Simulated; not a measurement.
Level of theory: DFT PBE, scalar-relativistic, plane waves, PAW. All cells share a 420 eV cutoff and Γ-centred k meshes spaced at most about 0.3 Å⁻¹ (about 0.25 or finer for metals, 2π included). No spin polarisation in the final relaxations.

Temperature and zero-point effects are left out.

Two forms of BeS2 were relaxed alike.

A.

```xyz
3
Lattice="0.0000 2.8415 2.8415 2.8415 0.0000 2.8415 2.8415 2.8415 0.0000" Properties=species:S:1:pos:R:3 pbc="T T T"
Be    0.0000    0.0000    0.0000
S     1.4208    1.4208    1.4208
S     4.2623    4.2623    4.2623
```

B.

```xyz
3
Lattice="-1.5567 1.5567 5.0939 1.5567 -1.5567 5.0939 1.5567 1.5567 -5.0939" Properties=species:S:1:pos:R:3 pbc="T T T"
Be    0.0000    0.0000    0.0000
S     0.0000    0.0000    3.9971
S     0.0000    0.0000    6.1907
```

Problem. Which form is favoured at zero pressure, and by what margin per atom?

Solution. A is lower, by 21 meV/atom. A has the fluorite type, space group Fm-3m (No. 225), 15.3 Å³/atom and no gap on its mesh; B has space group I4/mmm (No. 139), 16.5 Å³/atom and no gap. Counting S atoms around Be (those within 1.25 times the shortest such distance or 1.15 times the sum of covalent radii; the shortest distance is added where it is long for a bond), A and B both have Be 8 from 2.5 Å. B holds S–S pairs (shortest 2.19 Å); in A the shortest S–S distance is 2.84 Å. Even the lower one lies +0.30 eV/atom against the reference forms of the elements (uncorrected), so neither is stable at this level. Both come from invented guesses. A third cell relaxed alike, in P-3m1, lies 0.31 eV/atom below the lower of the two.

Weakly bound directions are ill-defined at this level, which has no dispersion term (I4/mmm), and this can change margins and order among such cells. Cells relaxed within their symmetry can be saddle points.

Cost: 3 of the runs behind this (PBE cell relaxation; inputs of 3 atoms) took 11 s to 2.7 min of wall time each, on one thread of Arm Neoverse V1. Launch command: `dft run input.yaml --threads 1 --pin off --max-ram 2560MiB --backend cpu --events-out ev --progress --plain --runs-dir out`. The hosts were shared, so the times are rough. The program was a development build.
